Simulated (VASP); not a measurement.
Write the native input for VASP 6.6.1 that does the following.

| Property | Result |
| --- | --- |
| Task | relaxation of the atoms |
| Functional | r2SCAN |
| Potentials or basis | VASP PAW PBE potentials, release 64 (Na_pv, F) |
| Cutoff | 520 eV |
| k mesh | 8 × 8 × 1 |
| Occupations | gaussian, width 0.03 eV |
| Spin | no spin polarisation |
| Dipole correction | yes |
| Further INCAR settings | ALGO = Normal; EDIFF = 1e-06; IBRION = 2; EDIFFG = -0.01; NSW = 90 |

The structure of NaF lies in POSCAR:

```
NaF
1.0
    3.2333023300      0.0000000000      0.0000000000
    0.0000000000      3.2333023300      0.0000000000
    0.0000000000      0.0000000000     20.8588700000
Na F
4 4
Direct
    0.0000000000      0.0000000000      0.3355886500
    0.5000000000      0.5000000000      0.4451962200
    0.0000000000      0.0000000000      0.5548037800
    0.5000000000      0.5000000000      0.6644113500
    0.5000000000      0.5000000000      0.3355886500
    0.0000000000      0.0000000000      0.4451962200
    0.5000000000      0.5000000000      0.5548037800
    0.0000000000      0.0000000000      0.6644113500
```

The cell was built by a generator and needn't be a form met in nature.

One way to write it, as run:

INCAR

```
SYSTEM = NaF
PREC     = Accurate       ! precision mode
ENCUT    = 520            ! plane-wave cutoff, eV
EDIFF    = 1E-6           ! SCF threshold, eV
ISMEAR   = 0              ! smearing method
SIGMA    = 0.03           ! smearing width, eV
LREAL    = .False.        ! projectors in reciprocal space
LASPH    = .True.         ! aspherical terms in the spheres
NELM     = 120            ! most SCF steps
ALGO     = Normal         ! electronic algorithm
ISIF     = 2              ! what is computed and relaxed
LWAVE    = .False.        ! write WAVECAR
LCHARG   = .False.        ! write CHGCAR
LDIPOL   = .True.       
IDIPOL   = 3            
DIPOL    = 0.5 0.5 0.500
METAGGA  = R2SCAN         ! meta-GGA
LMIXTAU  = .True.       
IBRION   = 2              ! ionic algorithm
NSW      = 90             ! ionic steps
EDIFFG   = -0.01          ! ionic threshold
KPAR     = 2
```

KPOINTS

```
Automatic mesh
0
Gamma
  8 8 1
  0 0 0
```

Potentials or basis: VASP PAW PBE potentials, release 64 (Na_pv, F).

The run is started by

```sh
$ cat potpaw_PBE.64/Na_pv/POTCAR potpaw_PBE.64/F/POTCAR > POTCAR
$ mpirun -np 2 vasp_std > vasp.out
```

Results of the run:

| Property | Result |
| --- | --- |
| Energy gained by relaxing | 0.2 meV/atom |
| Ionic steps | 8 |
| Largest force after relaxing | 0.007 eV/Å |
| Band gap on the k mesh | 6.64 eV, direct |

Caveat: the PAW data sets were made with another functional, which shifts forces and pressure a little.

It took 12 min on 2 MPI ranks on Intel(R) Xeon(R) 6975P-C (Granite Rapids), on a shared host, peak memory 0.36 GiB a rank.
